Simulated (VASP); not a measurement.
# Ga (Pm-3m) in VASP: notebook

The runs below take Ga through single point, with r2SCAN.

Program: VASP 6.6.1. These are calculated values, not measurements. Logs are shortened: lines on timing, memory, paths and dates and some standing lists are left out, and cuts for length are marked.

### Step 1. Starting point

Symmetry: Pm-3m, No. 221, cubic system. Conventional cell: a = 2.718 Å, b = 2.718 Å, c = 2.718 Å, α = 90.00°, β = 90.00°, γ = 90.00°. Ga (site symmetry m-3m) is surrounded by 6 Ga at 2.72 Å.

The cell was built by a generator and needn't be a form met in nature.

### Step 2. Single point, r2SCAN

File POSCAR:

```
Ga
1.0
    2.7179413345      0.0000000000      0.0000000000
    0.0000000000      2.7179413345      0.0000000000
    0.0000000000      0.0000000000      2.7179413345
Ga
1
Direct
    0.0000000000      0.0000000000      0.0000000000
```

File INCAR.step1:

```
PREC     = Accurate       # precision mode
ENCUT    = 520            # plane-wave cutoff, eV
ISMEAR   = 0              # smearing method
SIGMA    = 0.1            # smearing width, eV
LREAL    = F              # projectors in reciprocal space
LASPH    = T              # aspherical terms in the spheres
NELM     = 100            # most SCF steps
NBANDS   = 12             # bands
GGA      = PE             # functional
ALGO     = Normal         # electronic algorithm
EDIFF    = 1E-4           # SCF threshold, eV
LWAVE    = T              # write WAVECAR
LCHARG   = F              # write CHGCAR
```

File INCAR.step2:

```
PREC     = Accurate       # precision mode
ENCUT    = 520            # plane-wave cutoff, eV
EDIFF    = 1E-6           # SCF threshold, eV
ISMEAR   = 0              # smearing method
SIGMA    = 0.1            # smearing width, eV
LREAL    = F              # projectors in reciprocal space
LASPH    = T              # aspherical terms in the spheres
NELM     = 100            # most SCF steps
ALGO     = Normal         # electronic algorithm
ISIF     = 2              # what is computed and relaxed
LWAVE    = F              # write WAVECAR
LCHARG   = F              # write CHGCAR
METAGGA  = R2SCAN         # meta-GGA
LMIXTAU  = T            
NBANDS   = 12             # bands
ISTART   = 1
```

File KPOINTS:

```
regular mesh
0
Gamma
  6 6 6
```

Potentials or basis: VASP PAW PBE potentials, release 64 (Ga_d).

On the command line:

```console
> cat potpaw_PBE.64/Ga_d/POTCAR > POTCAR
> cp INCAR.step1 INCAR
> mpirun -np 1 vasp_std > vasp.out
> cp INCAR.step2 INCAR
> mpirun -np 1 vasp_std > vasp.out
```

OUTCAR:

```text
PREC = Accurate
   ENCUT = 520
   EDIFF = 1E-6
   ISMEAR = 0
   LREAL = F
   LASPH = T
   NELM = 100
   ISIF = 2
   METAGGA = R2SCAN
   ISTART = 1

 ion  position               nearest neighbor table
   1  0.000  0.000  0.000-

  LATTYP: Found a simple cubic cell.
 ALAT       =     2.7179413345

  Lattice vectors:

 A1 = (   2.7179413345,   0.0000000000,   0.0000000000)
 A2 = (   0.0000000000,   2.7179413345,   0.0000000000)
 A3 = (   0.0000000000,   0.0000000000,   2.7179413345)

Analysis of symmetry for initial positions (statically):
=====================================================================
 Subroutine PRICEL returns:
 Original cell was already a primitive cell.

 Routine SETGRP: Setting up the symmetry group for a
 simple cubic supercell.

 Subroutine GETGRP returns: Found 48 space group operations
 (whereof 48 operations were pure point group operations)
 out of a pool of 48 trial point group operations.

The static configuration has the point symmetry O_h .

Analysis of symmetry for dynamics (positions and initial velocities):
=====================================================================
 Subroutine PRICEL returns:
 Original cell was already a primitive cell.

 Routine SETGRP: Setting up the symmetry group for a
 simple cubic supercell.

 Subroutine GETGRP returns: Found 48 space group operations
 (whereof 48 operations were pure point group operations)
 out of a pool of 48 trial point group operations.

The dynamic configuration has the point symmetry O_h .

 Subroutine INISYM returns: Found 48 space group operations
 (whereof 48 operations are pure point group operations),
 and found     1 'primitive' translations

----------------------------------------------------------------------------------------

                                     Primitive cell

  volume of cell :      20.0780

  direct lattice vectors                    reciprocal lattice vectors
     2.717941334  0.000000000  0.000000000     0.367925528  0.000000000  0.000000000
     0.000000000  2.717941334  0.000000000     0.000000000  0.367925528  0.000000000
     0.000000000  0.000000000  2.717941334     0.000000000  0.000000000  0.367925528

[... 78 lines left out ...]
   EDIFFG = 0.1E-04   stopping-criterion for IOM
   NSW    =      0    number of steps for IOM
   IBRION =     -1    ionic relax: 0-MD 1-quasi-New 2-CG
   NFREE  =      0    steps in history (QN), initial steepest desc. (CG)
   ISIF   =      2    stress and relaxation
   ISYM   =      2    0-nonsym 1-usesym 2-fastsym
   POTIM  = 0.5000    time-step for ionic-motion
   TEBEG  =    0.0;   TEEND  =   0.0 temperature during run
   PSTRESS=    0.0 pullay stress
   NELECT =      13.0000    total number of electrons
   NUPDOWN=      -1.0000    fix difference up-down
   EMIN   =  10.00;   EMAX   =-10.00  energy-range for DOS
   EFERMI =   0.00;   METHOD = LEGACY
   ISMEAR =     0;   SIGMA  =   0.10  broadening in eV -4-tet -1-fermi 0-gaus
   EFERMI_NEDOS =   21; number of points for ismear=-14 and -15
   IALGO  =     38    algorithm
   IMIX   =      4    mixing-type and parameters
     AMIX     =   0.40;   BMIX     =  1.00
     AMIX_MAG =   1.60;   BMIX_MAG =  1.00
  volume/ion in A,a.u.               =      20.08       135.49
  Fermi-wavevector in a.u.,A,eV,Ry     =   1.416280  2.676382 27.291243  2.005850
  Thomas-Fermi vector in A             =   2.537631
   LORBIT       =      0    0 simple, 1 ext, 2 COOP (PROOUT), +10 PAW based schemes
   METAGGA = R2SCAN    functional components
   LHFCALC =     F    Hartree Fock is set to
   AEXX    =    0.0000 exact exchange contribution
   IVDW    =     0    specifies the selected vdW correction
   LEPSILON=     F    determine dielectric tensor
   LRPA    =     F    only Hartree local field effects (RPA)
 non-spin polarized calculation
 Gauss-broadening in eV      SIGMA  =   0.10
  energy-cutoff  :      520.00
  volume of cell :       20.08
 maximum number of plane-waves:       554
   NGX = 11   NGY = 11   NGZ = 11

 number of electron      13.0000027 magnetization

 Free energy of the ion-electron system (eV)
  ---------------------------------------------------
  ext. energy  EPLUGINS =         0.00000000
  ---------------------------------------------------
  free energy    TOTEN  =       -11.21903248 eV

  energy without entropy =      -11.21600801  energy(sigma->0) =      -11.21752024

 E-fermi :   4.6641     XC(G=0): -11.6348

 val. band max:        4.4452900900   @ k =   0.5000   0.5000   0.1667
 cond. band min:       4.6956943485   @ k =   0.5000   0.3333   0.3333
 fundamental gap:      0.2504042585
 Fermi energy:         4.6640943555

 k-point     1 :       0.0000    0.0000    0.0000
  band No.  band energies     occupation
      1     -11.0066      2.00000
      2     -11.0066      2.00000
      3     -10.4681      2.00000
      4     -10.4681      2.00000
      5     -10.4681      2.00000
      6      -6.4506      2.00000
      7      14.0640      0.00000
      8      14.0640      0.00000
      9      14.0640      0.00000
     10      16.9691      0.00000
     11      16.9691      0.00000
     12      20.2945      0.00000
[... 271 lines left out ...]
 k-point    20 :       0.5000    0.5000    0.5000
  band No.  band energies     occupation
      1     -10.8217      2.00000
      2     -10.8217      2.00000
      3     -10.8217      2.00000
      4     -10.3201      2.00000
      5     -10.3201      2.00000
      6       7.2866      0.00000
      7       7.2866      0.00000
      8       7.2866      0.00000
      9       8.8926      0.00000
     10      13.2395      0.00000
     11      13.2395      0.00000
     12      13.2395      0.00000

------------------------ aborting loop because EDIFF is reached ----------------------------------------

  FORCE on cell =-STRESS in cart. coord.  units (eV):
  Direction    XX          YY          ZZ          XY          YZ          ZX
  --------------------------------------------------------------------------------------
  -------------------------------------------------------------------------------------
  Total       -0.2271871     -0.2271871     -0.2271871      0.0000000      0.0000000      0.0000000
  in kB      -18.1290098    -18.1290098    -18.1290098      0.0000000      0.0000000      0.0000000
  external PRESSURE =     -18.1290098 kB  Pullay stress =       0.0000000 kB

 VOLUME and BASIS-vectors are now :
 -----------------------------------------------------------------------------
  energy-cutoff  :      520.00
  volume of cell :       20.08
      direct lattice vectors                 reciprocal lattice vectors
     2.717941334  0.000000000  0.000000000     0.367925528  0.000000000  0.000000000
     0.000000000  2.717941334  0.000000000     0.000000000  0.367925528  0.000000000
     0.000000000  0.000000000  2.717941334     0.000000000  0.000000000  0.367925528

 POSITION                                       TOTAL-FORCE (eV/Angst)
 -----------------------------------------------------------------------------------
      0.00000      0.00000      0.00000         0.000000      0.000000      0.000000
 -----------------------------------------------------------------------------------
    total drift:                                0.000000      0.000000      0.000000

  FREE ENERGIE OF THE ION-ELECTRON SYSTEM (eV)
  ---------------------------------------------------
  free  energy   TOTEN  =       -11.2190324765 eV

  energy  without entropy=      -11.2160080123  energy(sigma->0) =      -11.21752024
```

OSZICAR.step1:

```text
N       E                     dE             d eps       ncg     rms          rms(c)
DAV:   1     0.461179809011E+02    0.46118E+02   -0.67015E+03   512   0.185E+03
DAV:   2    -0.992178015490E-01   -0.46217E+02   -0.44792E+02   508   0.269E+02
DAV:   3    -0.274949177911E+01   -0.26503E+01   -0.26352E+01   560   0.499E+01
DAV:   4    -0.277596482196E+01   -0.26473E-01   -0.26461E-01   560   0.543E+00
DAV:   5    -0.277627847530E+01   -0.31365E-03   -0.31364E-03   544   0.564E-01    0.900E-01
DAV:   6    -0.275802450184E+01    0.18254E-01   -0.38916E-02   576   0.379E+00    0.450E-01
DAV:   7    -0.275584548024E+01    0.21790E-02   -0.65584E-03   640   0.131E+00    0.134E-01
DAV:   8    -0.275566537466E+01    0.18011E-03   -0.69305E-04   556   0.423E-01    0.139E-02
DAV:   9    -0.275567248287E+01   -0.71082E-05   -0.11784E-05   352   0.367E-02
   1 F= -.27556725E+01 E0= -.27538036E+01  d E =-.373779E-02
```

Run time: 9.2 s. Hardware: 1 thread of Intel Xeon 6975P-C (Granite Rapids), shared host; peak memory 0.12 GiB.

Results:

```
Free energy            : -11.2190 eV
Pressure               : -1.8 GPa
Band gap on the k mesh : none (metal or under the smearing width)
```

Caveat: the k mesh is coarse (spacing up to 0.39 Å⁻¹), so the values aren't converged; the PAW data sets were made with another functional, which shifts forces and pressure a little.

### Step 3. Single point, r2SCAN

This run uses another cell than the first one, of 18.45 Å³/atom, 0.919 times its volume.

File POSCAR:

```
Ga
1.0
    1.6831213585      0.9717505694      1.8800059321
   -1.6831213585      0.9717505694      1.8800059321
    0.0000000000     -1.9435011388      1.8800059322
Ga
1
Direct
    0.0000000000      0.0000000000      0.0000000000
```

File INCAR.step1:

```
SYSTEM = Ga
PREC = Accurate ; ENCUT = 520
ISMEAR = 0 ; SIGMA = 0.1
LREAL = .FALSE. ; LASPH = .TRUE.
NELM = 100 ; NBANDS = 12
GGA = PE ; ALGO = Normal
EDIFF = 1E-4 ; LWAVE = .TRUE.
LCHARG = .FALSE.
```

File INCAR.step2:

```
SYSTEM = Ga
PREC = Accurate ; ENCUT = 520
EDIFF = 1E-6 ; ISMEAR = 0
SIGMA = 0.1 ; LREAL = .FALSE.
LASPH = .TRUE. ; NELM = 100
ALGO = Normal ; ISIF = 2
LWAVE = .FALSE. ; LCHARG = .FALSE.
METAGGA = R2SCAN ; LMIXTAU = .TRUE.
NBANDS = 12 ; ISTART = 1
```

File KPOINTS:

```
regular mesh
0
G
  21 21 21
  0 0 0
```

Potentials or basis: VASP PAW PBE potentials, release 64 (Ga_d).

On the command line:

```console
> cat potpaw_PBE.64/Ga_d/POTCAR > POTCAR
> cp INCAR.step1 INCAR
> mpirun -np 1 vasp_std > vasp.out
> cp INCAR.step2 INCAR
> mpirun -np 1 vasp_std > vasp.out
```

Run time: 2.9 min. Hardware: 1 thread of Intel Xeon 6975P-C (Granite Rapids), shared host; peak memory 0.29 GiB.

The run converged. Its results:

```yaml
Free_energy: -11.3506 eV
Pressure: 0.1 GPa
Band_gap_on_the_k_mesh: none (metal or under the smearing width)
```

Stress tensor (GPa, compression positive):
```
0.16 0.00 0.00
0.00 0.16 0.00
0.00 0.00 0.07
```

Levels at points of the mesh, in eV from the Fermi level:
| k point | band 3 | band 4 | band 5 | band 6 | band 7 | band 8 | band 9 | band 10 |
| --- | --- | --- | --- | --- | --- | --- | --- | --- |
| (0.00, 0.00, 0.00) | -15.32 | -15.32 | -15.28 | -11.83 | 10.31 | 10.31 | 11.60 | 13.64 |

Caveat: the PAW data sets were made with another functional, which shifts forces and pressure a little.

### Step 4. Single point, r2SCAN

This run uses another cell than the first one, of 18.45 Å³/atom, 0.919 times its volume.

File POSCAR:

```
Ga
1.0
    1.6036800983      0.9258851365      2.0708788421
   -1.6036800983      0.9258851365      2.0708788421
    0.0000000000     -1.8517702729      2.0708788421
Ga
1
Direct
    0.0000000000      0.0000000000      0.0000000000
```

File INCAR.step1:

```
PREC = Accurate ; ENCUT = 520
ISMEAR = 0 ; SIGMA = 0.1
LREAL = False ; LASPH = True
NELM = 100 ; NBANDS = 12
GGA = PE ; ALGO = Normal
EDIFF = 1E-4 ; LWAVE = True
LCHARG = False
```

File INCAR.step2:

```
PREC = Accurate ; ENCUT = 520
EDIFF = 1E-7 ; ISMEAR = 0
SIGMA = 0.1 ; LREAL = False
LASPH = True ; NELM = 100
ALGO = Normal ; ISIF = 2
LWAVE = False ; LCHARG = False
METAGGA = R2SCAN ; LMIXTAU = True
NBANDS = 12 ; ISTART = 1
```

File KPOINTS:

```
regular mesh
0
Gamma
  9 9 9
```

On the command line:

```console
> cat potpaw_PBE.64/Ga_d/POTCAR > POTCAR
> cp INCAR.step1 INCAR
> mpirun -np 1 vasp_std > vasp.out
> cp INCAR.step2 INCAR
> mpirun -np 1 vasp_std > vasp.out
```

Run time: 21 s. Hardware: 1 thread of Intel Xeon 6975P-C (Granite Rapids), shared host; peak memory 0.15 GiB.

It converged, with:

```
Free energy            : -11.3396 eV
Pressure               : -0.5 GPa
Band gap on the k mesh : none (metal or under the smearing width)
```

Stress tensor (GPa, compression positive):
```
 0.33  0.00  0.00
 0.00  0.33  0.00
 0.00  0.00 -2.17
```

Levels at points of the mesh, in eV from the Fermi level:
| k point | band 4 | band 5 | band 6 | band 7 | band 8 | band 9 |
| --- | --- | --- | --- | --- | --- | --- |
| (0.00, 0.00, 0.00) | -15.37 | -15.37 | -11.88 | 11.06 | 11.06 | 12.79 |

Caveat: the PAW data sets were made with another functional, which shifts forces and pressure a little.

### Step 5. The runs side by side

```csv
cell,k mesh,mesh quality,gap on the mesh (eV),pressure (GPa)
"Pm-3m, 20.08 Å³/atom",6 × 6 × 6,coarse,none,-1.8
"R-3m, 18.45 Å³/atom",21 × 21 × 21,not flagged,none,0.1
"R-3m, 18.45 Å³/atom",9 × 9 × 9,not flagged,none,-0.5
```

Alike in all rows: task single point; level r2SCAN; potentials or basis VASP PAW PBE potentials, release 64 (Ga_d); no spin polarisation; cutoff (eV) 520; smearing gaussian 0.1 eV.

Caveats: some runs use coarse meshes; the PAW data sets were made with another functional, which shifts forces and pressure a little.

Absolute energies hang on the potentials; compare differences alone.
